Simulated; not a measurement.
A crystal relaxed with r2SCAN in a PAW code has space group P-43m (No. 215) and a = 5.038 Å.

| atom | site | x | y | z |
| --- | --- | --- | --- | --- |
| B | 3d | 0.5000 | 0.0000 | 0.0000 |
| Xx | 4e | 0.7659 | 0.2341 | 0.2341 |
| Al | 1b | 0.5000 | 0.5000 | 0.5000 |

With r2SCAN the gap is 1.12 eV and direct, at Γ. With HSE06 the gap is 1.57 eV and direct, at Γ. Meshes: r2SCAN 6×6×6, HSE06 4×4×4. r2SCAN's ε∞ is 10.1 in all directions.

Task: Which element is Xx?
A. N
B. P
C. Sb
D. As

Result: D. Xx is As: AlB3As4 as one 8-atom ordering (P-43m) on the zincblende lattice. B is surrounded by 4 As at 2.14 Å; As is surrounded by 3 B at 2.14 Å and 1 Al at 2.32 Å; Al is surrounded by 4 As at 2.32 Å.

Values at 0 K without nuclear motion; spin polarisation is off, and the phase may be a hypothetical one.

Spin-orbit coupling is left out.

The meshes of the hybrids are coarse, so their gaps aren't converged to the digits shown.

Timing: 7 timed runs behind this (inputs of 8 atoms) took 7.8 to 79 s of wall time each (median 23 s), on 4 threads of Arm Neoverse V1. The hosts were shared, so the times are rough. The program was a development build.
